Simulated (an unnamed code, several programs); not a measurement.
NaTlTe₂, ordered on the wurtzite lattice (Pmc2_1) with 8 atoms a cell, relaxed with r2SCAN in the unnamed code (plane waves, PAW): it is orthorhombic, Pmc2_1 (No. 26); a = 4.635 Å, b = 8.804 Å, c = 7.900 Å in the conventional setting, 40.30 Å³ an atom. Na has 4 Te at 3.05–3.13 Å; Tl has 4 Te at 2.84–2.90 Å; Te has 2 Tl at 2.90 Å and 2 Na at 3.08–3.13 Å; Te has 2 Tl at 2.84–2.88 Å and 2 Na at 3.05 Å. The cell was then scaled with its shape and fractional coordinates held, which makes it stiffer than a relaxed compression. No spin polarisation. The prototype was imposed, so other structures may be more stable.

```tsv
V (Å³/atom)	E (meV/atom)
37.878	13.67
39.087	3.34
40.295	0.00
42.713	9.93
```

Question: Pass a cubic E = c₀ + c₁u + c₂u² + c₃u³, with u = V − 39.993 Å³, through these points.

Answer: c₀ = 0.24, c₁ = -1.424, c₂ = 2.112, c₃ = -0.1026 (meV and Å³).

Question: Where is the minimum, and what bulk modulus follows?

Answer: dE/du = 0 at u = +0.346, so V₀ = 40.34 Å³. B = V₀ d²E/dV² = 40.34 × (2c₂ + 6c₃u) = 40.34 × 4.012 = 162 meV/Å³, and 1 meV/Å³ is 0.16022 GPa: 26 GPa. A third-order Birch-Murnaghan fit to all five points gives 40.34 Å³ and 26 GPa.

Question: Predict the energy and the pressure at the withheld volume, 41.504 Å³.

Answer: With u = +1.511: E ≈ 2.56 meV and P = −dE/dV ≈ -0.68 GPa. The run gives 2.52 meV and, from its stress, -0.68 GPa.

Time and hardware: 5 of the runs behind this (r2SCAN single point; inputs of 8 atoms) took 38 to 45 s of wall time each (median 44 s), on 2 threads of Arm Neoverse V2. Launch command: `dft run input.yaml --threads 2 --pin off --max-ram 3686MiB --backend cpu --events-out ev --progress --plain --runs-dir out`. The hosts were shared, so the times are rough. The unnamed code was a development build.
